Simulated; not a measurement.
Property card for CrSi6Mo2

Method: DFT PBE, scalar-relativistic, plane waves, PAW.

Settings: cutoff 420 eV, Γ-centred mesh 10×10×10 on the computed 9-atom cell, Gaussian smearing of 0.10 eV; no spin polarisation.

The structure is relaxed at this level of theory with its symmetry kept, and needn't be the ground state of this composition.

```yaml
crystal:
  lattice:
    - [0.00000, 3.88824, 6.73571]
    - [2.24964, 0.00000, 6.73571]
    - [2.24964, 3.88824, 0.00000]
  atoms:
    - { symbol: Cr, position: [0.00000, 0.00000, 0.00000] }
    - { symbol: Si, position: [0.00010, 0.32787, 0.67213] }
    - { symbol: Si, position: [0.33485, 0.66515, 0.33485] }
    - { symbol: Si, position: [0.67213, 0.99990, 0.00010] }
    - { symbol: Si, position: [0.32787, 0.00010, 0.99990] }
    - { symbol: Si, position: [0.66515, 0.33485, 0.66515] }
    - { symbol: Si, position: [0.99990, 0.67213, 0.32787] }
    - { symbol: Mo, position: [0.66601, 0.66601, 0.33399] }
    - { symbol: Mo, position: [0.33399, 0.33399, 0.66601] }
```

| Quantity | Value |
| --- | --- |
| Space group | Fmmm (No. 69) |
| Volume per atom | 13.09 Å³ |
| Formation energy from the elements' standard states (uncorrected) | -0.429 eV/atom |
| Kohn–Sham band gap | none (metal) |
| Density of states at the Fermi level | 0.8 states/eV per cell |
| Orbital (Löwdin) character within 0.5 eV of the Fermi level | Cr 3d 40 %, Mo 4d 39 %, Si 3p 16 % |
| Bader charge by site (e) | Cr (1 in the cell) 0.44, Si (4 in the cell) -0.08, Si (2 in the cell) -0.15, Mo (2 in the cell) 0.09 |

A magnetic start lost its moments in a first run, so spin was left out; other magnetic orders weren't tried.

The cell was found from a structure generator's guess, not taken from experiment. Löwdin shares on free-atom orbitals overweight diffuse shells.

Wall time of the runs with 9 atoms in the input, where recorded: PBE single point (2 runs), 14 to 83 s each; PBE cell relaxation, 78 s. They ran on 4 threads of Intel Xeon at 2.7 GHz. Launch command: `dft run input.yaml --threads 4 --pin off --max-ram 8192MiB --backend cpu --events-out ev --progress --plain --runs-dir out`. This isn't a like-for-like benchmark. The hosts were shared, so the times are rough. The program was a development build.
